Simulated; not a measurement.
input.yaml

```yaml
crystal:
  lattice:
    - [2.3052625044, 0.0, 0.0]
    - [0.0, 2.3052625044, 0.0]
    - [0.0, 0.0, 2.3052625044]
  atoms:
    - { symbol: Ni, position: [0.0, 0.0, 0.0], spin: 0.902 }
hamiltonian:
  xc: r2scan
  pseudopotentials:
    kind: paw
    paw:
      Ni: "pseudopotentials/Ni.paw"
basis:
  ecutwfc: 500
  fft_grid_basis: typed
kpoints:
  mp_grid: { grid: [22, 22, 22], shift: [0, 0, 0] }
magnetization:
  spin_polarized: true
scf:
  occupations: { method: fermi_dirac, width: 0.05 }
output:
  write_density: true
  write_potential: true
  elf: true
  volumetric_format: npy
```

and its output:

```
Engine: dft, x86_64-unknown-linux-gnu
Pseudopotentials: kind: paw
Pseudopotential: Ni, paw, valence charge 18, recommended cutoff 500 eV (meta_gga) 
Functional definition: r2SCAN
  parameter k0 = 0.174
  parameter k1 = 0.065
  parameter a1 = 4.9479
  exchange = r2scan_x(k0 = k0, k1 = k1, a1 = a1)
  correlation = r2scan_c
Crystal: 1 atoms, lattice volume = 12.251 Å³
Basis set: ecut = 500 eV, 305 PW (Γ), exchange–correlation on 72×72×72 points (64 copies of the dense FFT grid, shifted against one another)
Bands: 14, of which v1, the nominal top of the filled ones, is band 9 counted from 1 (8 counted from 0)
Symmetry: 48 space group operations
Space group: Pm-3m (ITA 221), of the structure as read, at distance tolerance 2.3e-5 Å
Magnetic group: BNS 221.92 (UNI 1594), of the structure as read, at distance tolerance 2.3e-5 Å
k-points: 364 of 10648
Non-local potential: Ni, projectors of the file, l = 0: 3, l = 1: 2, l = 2: 3, l = 3: 1
PAW form: soft (Blöchl's): semilocal exchange-correlation on the pseudo side does not see the compensation charge
PAW frozen core: Ni, regenerated for the run's functional (the file was generated under x = pbe(κ = 0.804, μ = 0.2195149727645171), c = pbe(β = 0.06672455060314922))
PAW one-centre angular grid: Ni, 590 points (default); XC on 160 Gauss nodes
Initial density: superposition of atomic densities (chi_scale 0.1, normalization cell)
Starting moments: Σ|m| = 0.902 μB on 1 of 1 site
Initial wavefunctions: pseudopotential atomic-orbital guess
Functional: x = r2scan, c = r2scan; τ floored in thin density (d = 2e-4 eV/Å³)
iter 1 solved again at ethr=2.76e-4 eV; its pass at ethr=3.10e-3 eV (dr2=4.98e-2 eV) is discarded
SCF iter   1: F=—  HF=-5843.395687 eV  |F-HF|=—  |Δ(HF+E_count)|=         —  Δρ=3.58e-2 (↑3.58e-2 ↓3.26e-2)  dr2=6.60e-3  dr2_τ=3.87e-3  dr2_m=1.26e-1  M=0.975 μB ∫|m|=1.008 μB  β_m=1.00  ethr=2.76e-4  ⟨swp⟩=4.7  Hψ=81335  notcnv=0
Mixer restart at iter 1: flushing history
eigensolver tolerance schedule: the retry pair's looser diagonalisation over-reported the residual by 6.54 of it (diagonalisation noise at 1.78 of the residual, at the tolerance the schedule requests for it); recorded, not acted on — ethr = c·dr2/N_el stays at c = 1.0e-1
SCF iter   2: F=—  HF=-5843.550602 eV  |F-HF|=—  |Δ(HF+E_count)|=         —  Δρ=1.57e-2 (↑1.57e-2 ↓5.66e-3)  dr2=1.39e-2  dr2_τ=3.57e-4  dr2_m=9.43e-3  M=1.004 μB ∫|m|=1.071 μB  β_m=1.00  ethr=3.67e-5  ⟨swp⟩=4.6  Hψ=32921  notcnv=0  defer=63
Mixer restart at iter 2: flushing history
SCF iter   3: F=—  HF=-5843.880075 eV  |F-HF|=—  |Δ(HF+E_count)|=   3.29e-1  Δρ=1.49e-2 (↑9.11e-3 ↓1.49e-2)  dr2=4.19e-2  dr2_τ=9.10e-5  dr2_m=1.22e-3  M=0.971 μB ∫|m|=1.051 μB  β_m=1.00  ethr=3.67e-5  ⟨swp⟩=2.7  Hψ=22498  notcnv=0  defer=284  κ⁻¹=1.0e0(r=1)
SCF iter   4: F=—  HF=-5843.923493 eV  |F-HF|=—  |Δ(HF+E_count)|=   4.34e-2  Δρ=1.42e-2 (↑8.54e-3 ↓1.42e-2)  dr2=3.80e-2  dr2_τ=9.04e-5  dr2_m=1.15e-3  M=0.968 μB ∫|m|=1.049 μB  β_m=1.00  ethr=3.67e-5  ⟨swp⟩=1.4  Hψ=11406  notcnv=0  defer=284  κ⁻¹=2.2e-3(r=2)
SCF iter   5: F=—  HF=-5844.442224 eV  |F-HF|=—  |Δ(HF+E_count)|=   5.19e-1  Δρ=9.76e-3 (↑3.10e-3 ↓9.76e-3)  dr2=1.44e-2  dr2_τ=2.16e-5  dr2_m=1.53e-3  M=0.893 μB ∫|m|=0.985 μB  β_m=1.00  ethr=3.67e-5  ⟨swp⟩=3.1  Hψ=23580  notcnv=0  defer=284  κ⁻¹=1.3e-4(r=3)
SCF iter   6: F=—  HF=-5844.491413 eV  |F-HF|=—  |Δ(HF+E_count)|=   4.92e-2  Δρ=5.22e-3 (↑2.49e-3 ↓5.22e-3)  dr2=5.78e-3  dr2_τ=7.39e-6  dr2_m=2.56e-4  M=0.874 μB ∫|m|=0.966 μB  β_m=1.00  ethr=3.67e-5  ⟨swp⟩=2.4  Hψ=22717  notcnv=0  defer=299  κ⁻¹=1.2e-4(r=4)
SCF iter   7: F=—  HF=-5844.508009 eV  |F-HF|=—  |Δ(HF+E_count)|=   1.66e-2  Δρ=4.30e-3 (↑3.42e-3 ↓4.30e-3)  dr2=2.56e-4  dr2_τ=8.74e-6  dr2_m=1.59e-3  M=0.858 μB ∫|m|=0.943 μB  β_m=1.00  ethr=3.21e-5  ⟨swp⟩=2.2  Hψ=19425  notcnv=0  defer=302  κ⁻¹=5.9e-5(r=5)
SCF iter   8: F=—  HF=-5844.507047 eV  |F-HF|=—  |Δ(HF+E_count)|=   9.62e-4  Δρ=2.36e-3 (↑8.99e-4 ↓2.36e-3)  dr2=1.83e-4  dr2_τ=1.75e-6  dr2_m=2.63e-4  M=0.859 μB ∫|m|=0.941 μB  β_m=1.00  ethr=1.42e-6  ⟨swp⟩=2.0  Hψ=19518  notcnv=0  defer=304  κ⁻¹=2.8e-5(r=6)
SCF iter   9: F=—  HF=-5844.507779 eV  |F-HF|=—  |Δ(HF+E_count)|=   7.32e-4  Δρ=7.66e-4 (↑3.31e-4 ↓7.66e-4)  dr2=3.55e-5  dr2_τ=4.07e-7  dr2_m=1.14e-5  M=0.856 μB ∫|m|=0.939 μB  β_m=1.00  ethr=1.02e-6  ⟨swp⟩=2.2  Hψ=15594  notcnv=0  defer=304  κ⁻¹=9.3e-6(r=7)
SCF iter  10: F=—  HF=-5844.508745 eV  |F-HF|=—  |Δ(HF+E_count)|=   9.66e-4  Δρ=8.31e-4 (↑2.82e-4 ↓8.31e-4)  dr2=2.54e-5  dr2_τ=2.26e-7  dr2_m=2.76e-5  M=0.850 μB ∫|m|=0.932 μB  β_m=1.00  ethr=1.97e-7  ⟨swp⟩=2.0  Hψ=16818  notcnv=0  defer=303  κ⁻¹=6.2e-6(r=8)
SCF iter  11: F=—  HF=-5844.508889 eV  |F-HF|=—  |Δ(HF+E_count)|=   1.44e-4  Δρ=4.24e-4 (↑1.51e-4 ↓4.24e-4)  dr2=6.55e-6  dr2_τ=5.18e-8  dr2_m=8.83e-6  M=0.843 μB ∫|m|=0.925 μB  β_m=1.00  ethr=1.41e-7  ⟨swp⟩=2.3  Hψ=17881  notcnv=0  defer=303  κ⁻¹=2.1e-5(r=8)
SCF iter  12: F=—  HF=-5844.508926 eV  |F-HF|=—  |Δ(HF+E_count)|=   3.68e-5  Δρ=1.98e-4 (↑5.83e-5 ↓1.98e-4)  dr2=1.69e-6  dr2_τ=9.55e-9  dr2_m=1.75e-6  M=0.844 μB ∫|m|=0.925 μB  β_m=1.00  ethr=3.64e-8  ⟨swp⟩=2.3  Hψ=15214  notcnv=0  defer=302  κ⁻¹=7.7e-7(r=8)
SCF iter  13: F=—  HF=-5844.508952 eV  |F-HF|=—  |Δ(HF+E_count)|=   2.67e-5  Δρ=7.26e-5 (↑1.74e-5 ↓7.26e-5)  dr2=5.84e-7  dr2_τ=8.72e-10  dr2_m=9.74e-8  M=0.844 μB ∫|m|=0.926 μB  β_m=1.00  ethr=9.38e-9  ⟨swp⟩=2.2  Hψ=16739  notcnv=0  defer=302  κ⁻¹=7.2e-8(r=8)
SCF iter  14: F=—  HF=-5844.508963 eV  |F-HF|=—  |Δ(HF+E_count)|=   1.11e-5  Δρ=4.13e-6 (↑2.66e-6 ↓4.13e-6)  dr2=3.62e-9  dr2_τ=1.70e-11  dr2_m=1.44e-10  M=0.845 μB ∫|m|=0.927 μB  β_m=1.00  ethr=3.25e-9  ⟨swp⟩=2.1  Hψ=17190  notcnv=0  defer=302  κ⁻¹=4.4e-8(r=8)
SCF iter  15: F=—  HF=-5844.508964 eV  |F-HF|=—  |Δ(HF+E_count)|=   1.20e-7  Δρ=5.49e-6 (↑2.52e-6 ↓5.49e-6)  dr2=5.02e-9  dr2_τ=1.44e-11  dr2_m=3.39e-10  M=0.845 μB ∫|m|=0.927 μB  β_m=1.00  ethr=2.01e-11  ⟨swp⟩=2.0  Hψ=16821  notcnv=0  defer=302  κ⁻¹=2.3e-8(r=8)
SCF iter  16: F=-5844.508964 eV  HF=-5844.508964 eV  |F-HF|=6.74e-9  |Δ(HF+E_count)|=   1.28e-7  Δρ=1.33e-5 (↑2.70e-6 ↓1.33e-5)  dr2=1.79e-8  dr2_τ=4.23e-11  dr2_m=3.81e-9  M=0.845 μB ∫|m|=0.927 μB  ethr=2.01e-11  ⟨swp⟩=3.7  Hψ=36196  notcnv=0
SCF 1 converged in 16 iterations: F = -5844.508964 eV  dr2 = 1.79e-8
this state was not tested for a lower state beside it, because the mixer in use, unlike msr1, does not test its closes by its own steps (another_mixer; see scf.mixing.algorithm and scf.lower_state_search)
SCF converged after 16 iterations
Magnetization: 0.8452 μB (9.4226 up, 8.5774 down)
Absolute magnetization: 0.9280 μB (∫|ρ↑−ρ↓|, with the PAW one-centre terms)
Spin contamination: 0.0108 ħ² per cell (⟨S²⟩ above its minimum at these occupations)
Per-site moments (μB) at R_I (Å): [(0.8840677382323656, 0.950920783065)]
Free energy (F): -5844.508964 eV
Harris-Foulkes:  -5844.508964 eV  (|F-HF|=6.74e-9)
Internal energy: -5844.494067 eV  (E = F + TS)
E sigma→0 (E₀):  -5844.501515 eV
Entropy (-TS):   -0.014897 eV (-14.897 meV/atom)
Fermi energy:    15.576629 eV
--- Per-component energies (eV) ---
  E_band       = -351.524311
  E_kinetic    = 282.490662
  E_local      = -3744.299860  (includes V_loc(G=0)·N_el)
  E_nonlocal   = 644.187051
  E_hartree    = 1569.637576
  E_xc         = -77.728462
  E_vxc        = -115.365430  (∫ρ·V_xc dr)
  E_paw        = -1647.361490  (= ΣΔE_a)
  E_vpaw       = -566.378570  (= ΣTr[D̂ρ^β])
  E_aug_tail   = 0.000232  (compensation charges beyond the density's cutoff)
  E_vtau       = 8.577213  (kinetic-family band-sum trace: ∫τ·v_τ [+ j·A + Jᵃ·Aᵃ] dr)
  E_ewald      = -2871.119707
  E_core_change = -0.300069  (= ΣΔE_core)
  E_smearing   = -0.014897  (= −TS)
  E_closure    = 0.000000  (closes the sum)
  Σ components = -5844.508964   (vs F -5844.508964, Δ=0.00e0)
--- Band table (eV; the first three rows and the last of 728) ---
  k-point 0 ↑: bands = ["-91.9879", "-50.7569", "-50.7569", "-50.7569", "6.9650", "11.2761", "11.2761", "14.6345", "14.6345", "14.6345", "35.9780", "35.9780", "35.9780", "39.5601"]
  k-point 1 ↑: bands = ["-91.9873", "-50.7623", "-50.7564", "-50.7564", "7.0299", "11.2848", "11.3055", "14.6109", "14.6109", "14.6364", "34.9426", "36.0642", "36.0642", "39.5767"]
  k-point 2 ↑: bands = ["-91.9855", "-50.7780", "-50.7551", "-50.7551", "7.2228", "11.3103", "11.3930", "14.5426", "14.5426", "14.6419", "33.0317", "36.3201", "36.3201", "39.6265"]
  k-point 363 ↓: bands = ["-90.4918", "-49.5849", "-49.5849", "-49.5849", "12.6191", "12.6191", "12.6191", "16.8388", "16.8388", "28.0366", "28.0366", "28.0366", "30.0039", "33.4472"]
```

Launched by

```sh
dft run input.yaml --threads 1 --pin off --max-ram 3584MiB --backend cpu --events-out ev --progress --plain --runs-dir out
```

On 1 thread of Intel(R) Xeon(R) Platinum 8259CL CPU @ 2.50GHz (Skylake/Cascade Lake) (shared host) this took about 59 s of wall time and 58 s of CPU time.
